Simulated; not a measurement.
All numbers below come from DFT PBE, scalar-relativistic, plane waves, PAW. All cells share a 420 eV cutoff and Γ-centred k meshes spaced about 0.3 Å⁻¹ or finer (0.25 for metals, 2π included). Collinear spin where magnetic atoms keep a moment.

Temperature and zero-point effects are left out.

Two forms of TiGa6 were relaxed alike.

A. (no moments)

```
Ti Ga
1.0
     7.11200    0.00000    0.00000
    -3.55600    6.15917    0.00000
     0.00000    0.00000    2.78795
Ti Ga
1 6
Direct
  0.00000 0.00000 0.50000
  0.41429 0.13565 0.00000
  0.86435 0.27864 0.00000
  0.72136 0.58571 0.00000
  0.58571 0.86435 0.00000
  0.13565 0.72136 0.00000
  0.27864 0.41429 0.00000
```

B. (no moments)

```
Ti Ga
1.0
     3.90987    0.00000    0.00000
     0.00000    3.90987    0.00000
     0.00000    0.00000    8.01424
Ti Ga
1 6
Direct
  0.50000 0.50000 0.00000
  0.00000 0.50000 0.73718
  0.50000 0.00000 0.73718
  0.00000 0.50000 0.26282
  0.50000 0.00000 0.26282
  0.00000 0.00000 0.50000
  0.00000 0.00000 0.00000
```

**Question.** Which form is favoured at zero pressure, and by what margin per atom?

**Answer.** B is lower, by 45 meV/atom. A has space group P6/m (No. 175), 17.4 Å³/atom and no gap on its mesh; B has space group P4/mmm (No. 123), 17.5 Å³/atom and no gap. Counting all near atoms (those within 1.25 times the shortest distance at each site; a slash parts the counts of unlike sites), A has Ti 14, Ga 9 and B has Ti 12, Ga 8/10/12. In A, around Ti lie 2 Ti at 2.79 Å and 12 Ga at 2.95 Å; around Ga lie 7 Ga at 2.60–2.83 Å and 2 Ti at 2.95 Å. In B, around Ti lie 12 Ga at 2.76–2.87 Å; around Ga on a site of symmetry 2mm lie 8 Ga at 2.73–2.87 Å and 2 Ti at 2.87 Å; Ga on a site of symmetry 4/mmm has 8 Ga at 2.73 Å; 1 more site not described. Both come from trial cells of a structure search, whose lowest cell (P4/mmm, 17.7 Å³/atom) lies 40 meV/atom below the lower of the two.

Trial moments fell under 0.15 μB along the way in P6/m and P4/mmm; another start might hold them. With atoms moved at random, B came back. A had no clear such test and can be a saddle point. Some structure types and database cells were kept out of the candidates from the start, so a known form may be missing.

Wall times with 7 atoms in the input, where recorded: PBE single point (2 runs), 21 s each; PBE cell relaxation (3 runs), 91 s to 7.9 min each. They ran on one thread of Intel Xeon at 2.7 GHz. Launch command: `dft run input.yaml --threads 1 --pin off --max-ram 2560MiB --backend cpu --events-out ev --progress --plain --runs-dir out`. Each time covers all that its run computed. The hosts were shared, and the program was a development build.
